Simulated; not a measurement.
**LuBi: relaxation of cell and atoms**

Level of theory: DFT, PBE, PAW with the program's default frozen-core files, scalar-relativistic.

Command: `dft run input.yaml --threads 1 --pin off --max-ram 2048MiB --backend cpu --events-out ev --progress --plain --runs-dir out` The run took 23 s on 1 thread of Intel(R) Xeon(R) Platinum 8259CL CPU @ 2.50GHz (Skylake/Cascade Lake), on a shared host.

```yaml
crystal:
  lattice:
    - [0.0, 3.1891692606, 3.1891692606]
    - [3.1891692606, 0.0, 3.1891692606]
    - [3.1891692606, 3.1891692606, 0.0]
  atoms:
    - { symbol: Lu, position: [0.0, 0.0, 0.0] }
    - { symbol: Bi, position: [0.5, 0.5, 0.5] }
kpoints:
  mp_grid: { grid: [10, 10, 10] }
scf:
  occupations: { method: fermi_dirac, width: 0.08 }
hamiltonian:
  xc: pbe
  pseudopotentials: { kind: paw }
output:
  forces: true
  stress: true
relax:
  f_tol: 0.005
  max_steps: 80
  cell: {}
```

No spin–orbit coupling, which matters for the heavy atoms here.

The cell is built from the rocksalt type as a first guess.

The cutoff is 420 eV; energies and pressures of the walk include the program's estimate of the Pulay term.

Each frame lists the cell vectors (Å), then Cartesian positions (Å); symmetry keeps all forces zero. Free energies count from the first step, -27130.3626 eV.

The walk took 5 evaluations in all; steps that aren't listed are left out.

Step 1: E = 0.0 meV, P = -3.24 GPa

```
cell 0.0000 3.1892 3.1892 3.1892 0.0000 3.1892 3.1892 3.1892 0.0000
Lu    0.0000    0.0000    0.0000
Bi    3.1892    3.1892    3.1892
```

Step 2:

```
cell 0.0000 3.0875 3.0875 3.0875 0.0000 3.0875 3.0875 3.0875 0.0000
Lu    0.0000    0.0000    0.0000
Bi    3.0875    3.0875    3.0875
```

Step 3: E = -46.7 meV, P = -0.18 GPa

```
cell 0.0000 3.1209 3.1209 3.1209 0.0000 3.1209 3.1209 3.1209 0.0000
Lu    0.0000    0.0000    0.0000
Bi    3.1209    3.1209    3.1209
```

Give the energy, pressure of step 2.

E = -38.3 meV, P = 1.69 GPa
```
Lu    0.0000    0.0000    0.0000
Bi    3.0875    3.0875    3.0875
```

How does the relaxation end?

It converges, with a = 6.235 Å, b = 6.235 Å, c = 6.235 Å, α = 90.00°, β = 90.00°, γ = 90.00° (conventional cell, space group Fm-3m). The last solve (on a basis chosen afresh for the final cell, so its energy is not quite comparable) gives E = -46.0 meV, P = -0.02 GPa:
```
cell 0.0000 3.1177 3.1177 3.1177 0.0000 3.1177 3.1177 3.1177 0.0000
Lu    0.0000    0.0000    0.0000
Bi    3.1177    3.1177    3.1177
```
